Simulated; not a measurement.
Set up this calculation, as the native input.

```yaml
Task: single point
Functional: r2SCAN
Potentials_or_basis: built-in PAW
Cutoff: "500 eV (not typed: the program's choice for these potentials)"
k_mesh: 6 × 3 × 6
Occupations: gaussian, width 0.05 eV
Spin: collinear spin, antiferromagnetic start
Starting_moments: "[0.6, -0.6, 0.0, 0.0] μB"
Hubbard_terms: Cu d U = 5 eV
Hubbard_projectors: ortho-atomic (the default)
Double_counting: fll (the default)
```

The system is CuS.

```
Cu S
1.0
     1.71777    2.97527    0.00000
    -5.15332    2.97527    0.00000
     0.00000    0.00000    3.35293
Cu S
2 2
Cartesian
  0.0000 0.0000 0.0000
  -1.7178 2.9753 0.0000
  -3.4355 3.9670 1.6765
  -1.7178 0.9918 1.6765
```

Measurements of this composition are mostly on another form, of space group No. 194.

The cell isn't the ideal one: another cell of the same crystal, with 4 atoms.

The input as run:

input.yaml

```yaml
crystal:
  lattice:
    - [1.71777436, 2.97527247, 0.0]
    - [-5.15332308, 2.97527247, 0.0]
    - [0.0, 0.0, 3.35292534]
  atoms:
    - { symbol: Cu, position: [0.0, 0.0, 0.0], spin: 0.6 }
    - { symbol: Cu, position: [0.5, 0.5, 0.0], spin: -0.6 }
    - { symbol: S, position: [0.5, 0.8333333333, 0.5] }
    - { symbol: S, position: [0.0, 0.3333333333, 0.5] }
hamiltonian:
  xc: r2scan
  pseudopotentials: { kind: paw }
  hubbard: { sites: [{ species: Cu, l: d, u_eff: 5.0 }] }
magnetization:
  spin_polarized: true
kpoints:
  mp_grid: { grid: [6, 3, 6] }
scf:
  occupations: { method: gaussian, width: 0.05 }
output:
  forces: true
  stress: true
  eigenvalues: true
  write_density: true
  write_potential: true
  elf: true
  volumetric_format: npy
```

Potentials or basis: built-in PAW.

The run is started by

```bash
$ dft run input.yaml --threads 2 --pin off --max-ram 5632MiB --backend cpu --events-out ev --progress --plain --runs-dir out
```

It gave:

The pressure is -9.4 GPa. The largest force is 0.005 eV/Å. The band gap on the k mesh is none (metal or under the smearing width) and the net moment is 0.00 μB per cell. The absolute moment is 0.00 μB per cell.

Caveat: the magnetic or orbital state may not be the lowest; the PAW data sets come from PBE, with cores solved anew for the run's functional, which leaves a small shift of forces and pressure; the starting moments weren't kept.

It took 40 s on 2 threads of Arm Neoverse V2 (shared host), peak memory 0.56 GiB.
